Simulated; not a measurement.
A plane-wave DFT run (scalar-relativistic PAW potentials unless the input names others): input and command.

```yaml
crystal:
  lattice:
    - [3.1709644063, 0.0, 0.0]
    - [-1.5854822031, 2.6922899317, 0.0]
    - [0.0, 0.0, 32.0]
  atoms:
    - { symbol: Hf, position: [-0.0003419163, -0.0006838326, 0.5] }
    - { symbol: O, position: [0.3335042915, 0.667008583, 0.5362857378] }
    - { symbol: O, position: [0.3335042915, 0.667008583, 0.4637142622] }
  periodic: [true, true, false]
basis:
  ecutwfc: 420
kpoints:
  mp_grid: { grid: [12, 12, 1] }
hamiltonian:
  xc: pbe
  dispersion: d3bj
scf:
  occupations: { method: gaussian, width: 0.02 }
  convergence: { dr2_threshold: 0.0001 }
  eigensolver: { kind: davidson }
  mixing: { algorithm: broyden, beta: 0.1 }
output:
  forces: true
  eigenvalues: true
  stress: true
```

```bash
dft run input.yaml --threads 1 --pin off --max-ram 2560MiB --backend cpu --events-out ev --progress --plain --runs-dir out
```

Abridged log:
```
Warning: scf.convergence.dr2_threshold = 1e-4 eV is looser than this run's default, which is 1e-7 eV or tighter. The error in the forces grows as the threshold's square root, so leave the key out unless less accurate forces are enough
Warning: output.stress: scf.convergence.dr2_threshold = 1e-4 eV is looser than the 3e-10 eV advised for a printed stress (1e-10 eV for each atom of the cell: 3). ...
Basis set: ecut = 420 eV, 5291 PW (Γ), exchange–correlation on 48×48×432 points (8 copies of the dense FFT grid, shifted against one another)
Bands: 23, of which v1, the nominal top of the filled ones, is band 19 counted from 1 (18 counted from 0)
Symmetry: 4 space group operations
k-points: 43 of 144 (time reversal used)
SCF iter   1: F=—  HF=-16859.685492 eV  |F-HF|=—  |Δ(HF+E_count)|=         —  Δρ=3.57e-3  dr2=1.69e-2  ethr=1.77e-3  ⟨swp⟩=6.7  Hψ=4291  notcnv=0
SCF iter   2: F=—  HF=-16859.686634 eV  |F-HF|=—  |Δ(HF+E_count)|=   1.14e-3  Δρ=3.15e-3  dr2=1.26e-2  ethr=4.45e-5  ⟨swp⟩=5.9  Hψ=2817  notcnv=0  defer=43  κ⁻¹=1.0e0(r=1)
SCF iter   3: F=—  HF=-16859.685014 eV  |F-HF|=—  |Δ(HF+E_count)|=   1.62e-3  Δρ=1.60e-3  dr2=3.02e-3  ethr=3.33e-5  ⟨swp⟩=3.4  Hψ=2242  notcnv=0  defer=16  κ⁻¹=7.1e-3(r=2)
SCF iter   4: F=—  HF=-16859.685194 eV  |F-HF|=—  |Δ(HF+E_count)|=   1.80e-4  Δρ=7.99e-4  dr2=8.61e-4  ethr=7.95e-6  ⟨swp⟩=4.3  Hψ=2281  notcnv=0  defer=20  κ⁻¹=2.2e-3(r=3)
SCF iter   5: F=—  HF=-16859.685399 eV  |F-HF|=—  |Δ(HF+E_count)|=   2.05e-4  Δρ=2.66e-4  dr2=1.23e-4  ethr=2.26e-6  ⟨swp⟩=3.6  Hψ=2369  notcnv=0  defer=13  κ⁻¹=3.8e-4(r=4)
SCF iter   6: F=-16859.685429 eV  HF=-16859.685428 eV  |F-HF|=1.55e-6  |Δ(HF+E_count)|=   2.87e-5  Δρ=1.47e-4  dr2=3.40e-5  ethr=3.24e-7  ⟨swp⟩=3.3  Hψ=1967  notcnv=0  defer=10
solved again in the potential of the output density, both published band edges move by more than their bars of 0.0100 and 0.0100 eV — the edges read -8.067 and -6.080 eV as published, apart by 1.986 eV, and -8.081 and -6.093 eV there, apart by 1.988 eV (bands.shift_under_output_density in the report); what that solve read of every published level stands there too (table_levels), under no notice of its own; the gap depends on these edges, and so does fermi_energy_ev where the fill places it by them, and anything measured from that level: a work function, a level alignment, the zero of a density ...
SCF 1 converged in 6 iterations: F = -16859.685429 eV  dr2 = 3.40e-5
  Residual-converged pass: ⟨swp⟩=4.7  Hψ=3466  notcnv=0  max |occ|·‖R‖ = 2.1e-4 eV (tolerance 2.1e-4 eV) dr2=3.42e-5  dr2_onsite=2.38e-6  max |Δocc| = 0.0e0
SCF converged after 6 iterations
Stability not checked: this state was not tested for a lower state beside it, because the mixer in use, unlike msr1, does not test its closes by its own steps (another_mixer; see scf.mixing.algorithm and scf.lower_state_search)
Free energy (F): -16859.685429 eV
Harris-Foulkes:  -16859.685428 eV  (|F-HF|=1.55e-6)
Internal energy: -16859.685429 eV  (E = F + TS)
E sigma→0 (E₀):  -16859.685429 eV
Fermi energy:    -7.073666 eV
  E_disp       = -0.336454  (pairwise vdW)
--- Forces (eV/Å), atoms counted from 1 ---
  atom   1  Hf     0.00000000    -0.00011615     0.00000000
  atom   2  O      0.00000000    -0.00022877     0.00459277
  atom   3  O      0.00000000    -0.00022877    -0.00459277
--- 2D stress c σ (N/m, compression-positive) ---
       -3.182661       0.000000       0.000000
        0.000000      -1.516376       0.000000
        0.000000       0.000000       0.000000
  P = ½ c Tr σ = -2.3495 N/m
```

Apart from outputs, empty bands and the relaxation, which only the reference makes, the input differs from a reference run on usual settings in scf.convergence.dr2_threshold: not typed → 0.0001; scf.eigensolver.kind: not typed → "davidson"; scf.mixing.algorithm: not typed → "broyden"; scf.mixing.beta: not typed → 0.1. The reference, at the same geometry, ended its own course with largest force 0.000 eV/Å, gap on the mesh 1.99 eV. This run converged in 6 SCF iterations with an energy at zero smearing within 0.01 meV/atom of the reference's, largest force 0.005 eV/Å, gap on the mesh 1.99 eV. Its SCF threshold is looser than usual, yet energy, pressure and forces hardly moved.

The run took 32 s on 1 thread of Intel(R) Xeon(R) Platinum 8259CL CPU @ 2.50GHz (Skylake/Cascade Lake) (shared host), peak memory 0.55 GiB.